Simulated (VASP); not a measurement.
VASP 6.6.1 run: Na₂S

INCAR

```
ISMEAR = 0
NBANDS = 17
GGA = PE
ISIF = 2
LCHARG = .FALSE.
IBRION = -1
NELM = 61
EDIFF = 1E-7
LREAL = .FALSE.
PREC = Accurate
NSW = 0
LASPH = .TRUE.
SIGMA = 0.05
ENCUT = 520
LWAVE = .FALSE.
```

KPOINTS

```
KPOINTS created by Atomic Simulation Environment
0
Gamma
8 8 8
0 0 0
```

POSCAR

```
S  Na
 1.0000000000000000
     0.0000000000000000    3.3368182621000000    3.3368182621000000
     3.3368182621000000    0.0000000000000000    3.3368182621000000
     3.3368182621000000    3.3368182621000000    0.0000000000000000
 S   Na
   1   2
Cartesian
  0.0000000000000000  0.0000000000000000  0.0000000000000000
  1.6684091310500004  1.6684091310500004  1.6684091310500004
  5.0052273931500011  5.0052273931500011  5.0052273931500011
```

The recommended PBE PAW datasets give the neutral cell 20 valence electrons.

Command

```
mpirun -np 1 vasp_std
```

OSZICAR

```
N       E                     dE             d eps       ncg     rms          rms(c)
DAV:   1     0.145548397023E+03    0.14555E+03   -0.10157E+04   986   0.119E+03
DAV:   2     0.430249446421E+00   -0.14512E+03   -0.13990E+03  1075   0.319E+02
DAV:   3    -0.106319599370E+02   -0.11062E+02   -0.10998E+02  1182   0.881E+01
DAV:   4    -0.108289043761E+02   -0.19694E+00   -0.19667E+00  1222   0.128E+01
DAV:   5    -0.108330877060E+02   -0.41833E-02   -0.41828E-02  1263   0.182E+00    0.365E+00
DAV:   6    -0.100015436179E+02    0.83154E+00   -0.16972E+00  1323   0.541E+00    0.282E+00
DAV:   7    -0.995177678757E+01    0.49767E-01   -0.22513E-01  1147   0.193E+00    0.188E+00
DAV:   8    -0.996184281901E+01   -0.10066E-01   -0.21651E-02  1064   0.110E+00    0.667E-01
DAV:   9    -0.996217713549E+01   -0.33432E-03   -0.78915E-04  1293   0.150E-01    0.814E-01
DAV:  10    -0.996347973295E+01   -0.13026E-02   -0.47224E-03  1027   0.373E-01    0.435E-01
DAV:  11    -0.996331570785E+01    0.16403E-03   -0.75396E-04  1144   0.113E-01    0.105E-01
DAV:  12    -0.996332003884E+01   -0.43310E-05   -0.48843E-05  1080   0.352E-02    0.219E-02
DAV:  13    -0.996332276416E+01   -0.27253E-05   -0.12338E-05  1148   0.170E-02    0.491E-03
DAV:  14    -0.996332337466E+01   -0.61050E-06   -0.11512E-06  1082   0.884E-03    0.117E-02
DAV:  15    -0.996332318552E+01    0.18914E-06   -0.11261E-07  1119   0.151E-03    0.583E-03
DAV:  16    -0.996332314650E+01    0.39019E-07   -0.95074E-08   861   0.167E-03
   1 F= -.99633231E+01 E0= -.99633231E+01  d E =-.652018E-12
```

Standard output (part)

```
POSCAR found type information on POSCAR S Na
 POSCAR found :  2 types and       3 ions
 LDA part: xc-table for (Slater+PW92), standard interpolation
 POSCAR, INCAR and KPOINTS ok, starting setup
 WAVECAR not read
 entering main loop
```

From OUTCAR

```
k-points           NKPTS =     29   k-points in BZ     NKDIM =     29   number of bands    NBANDS=     17

   NELECT =      20.0000    total number of electrons

   dimension x,y,z NGX =    36 NGY =   36 NGZ =   36
   dimension x,y,z NGXF=    72 NGYF=   72 NGZF=   72

  energy-cutoff  :      520.00
  volume of cell :       74.31
      direct lattice vectors                 reciprocal lattice vectors
     0.000000000  3.336818262  3.336818262    -0.149843342  0.149843342  0.149843342
     3.336818262  0.000000000  3.336818262     0.149843342 -0.149843342  0.149843342
     3.336818262  3.336818262  0.000000000     0.149843342  0.149843342 -0.149843342

 k-points in reciprocal lattice and weights: KPOINTS created by Atomic Simulation Env
   0.00000000  0.00000000  0.00000000       0.002
   0.12500000  0.00000000  0.00000000       0.016
   0.25000000  0.00000000  0.00000000       0.016
   0.37500000  0.00000000  0.00000000       0.016
   0.50000000  0.00000000  0.00000000       0.008
   0.12500000  0.12500000  0.00000000       0.012
   0.25000000  0.12500000  0.00000000       0.047
   0.37500000  0.12500000  0.00000000       0.047
   ...

 E-fermi :   0.1648

 k-point     1 :       0.0000    0.0000    0.0000
  band No.  band energies     occupation
      1     -22.4316      2.00000
      2     -22.4316      2.00000
      3     -22.4316      2.00000
      4     -22.3876      2.00000
      5     -22.3875      2.00000
      6     -22.3875      2.00000
      7     -10.1205      2.00000
      8      -0.0565      2.00000
      9      -0.0565      2.00000
     10      -0.0565      2.00000
     11       2.2369      0.00000
     12       7.4792      0.00000
     13       7.4792      0.00000
     14       7.4792      0.00000
     15       9.1555      0.00000
     16       9.1555      0.00000
     17      10.8307      0.00000

 k-point     2 :       0.1250    0.0000    0.0000
  band No.  band energies     occupation
      1     -22.4305      2.00000
      2     -22.4301      2.00000
      3     -22.4301      2.00000
      4     -22.3900      2.00000
      5     -22.3893      2.00000
      6     -22.3893      2.00000
      7     -10.0911      2.00000
      8      -0.4102      2.00000
      9      -0.0763      2.00000
     10      -0.0763      2.00000
     11       2.6972      0.00000
     12       7.2348      0.00000
     13       7.5714      0.00000
     14       7.5714      0.00000
     15       8.7660      0.00000
     16       8.7660      0.00000
     17      10.3992      0.00000

 k-point     3 :       0.2500    0.0000    0.0000
  band No.  band energies     occupation
      1     -22.4271      2.00000
      2     -22.4255      2.00000
      3     -22.4255      2.00000
      4     -22.3965      2.00000
      5     -22.3943      2.00000
      6     -22.3943      2.00000
      7     -10.0188      2.00000
      8      -1.0022      2.00000
      9      -0.1226      2.00000
     10      -0.1226      2.00000
     11       3.5465      0.00000
     12       6.7456      0.00000
     13       7.4303      0.00000
     14       7.4303      0.00000
     15       8.8851      0.00000
     16       8.8851      0.00000
     17       9.9321      0.00000

 ...

  Total       -0.5606022     -0.5606022     -0.5606022      0.0000000      0.0000000      0.0000000
  in kB      -12.0875337    -12.0875337    -12.0875337      0.0000000      0.0000000      0.0000000
  external PRESSURE =     -12.0875337 kB  Pullay stress =       0.0000000 kB

 POSITION                                       TOTAL-FORCE (eV/Angst)
 -----------------------------------------------------------------------------------
      0.00000      0.00000      0.00000         0.000000      0.000000      0.000000
      1.66841      1.66841      1.66841        -0.000000     -0.000000      0.000000
      5.00523      5.00523      5.00523         0.000000      0.000000     -0.000000
 -----------------------------------------------------------------------------------
    total drift:                                0.000000      0.000000      0.000000

  FREE ENERGIE OF THE ION-ELECTRON SYSTEM (eV)
  ---------------------------------------------------
  free  energy   TOTEN  =        -9.9633231465 eV

  energy  without entropy=       -9.9633231465  energy(sigma->0) =       -9.96332315
```

It converged. Results: gap between bands v and c on the k mesh 2.29 eV; least direct gap on the k mesh 2.29 eV; pressure -1.2 GPa. Band v is the last that the valence electrons fill when counted band by band, and c is the next.

On sound settings PBE gives a gap of 2.29 eV on its mesh and a pressure of -1.2 GPa for the intended cell.

The run took about 26 s on one core of a shared host (Intel Xeon Platinum 8488C) and held 0.2 GiB at most.
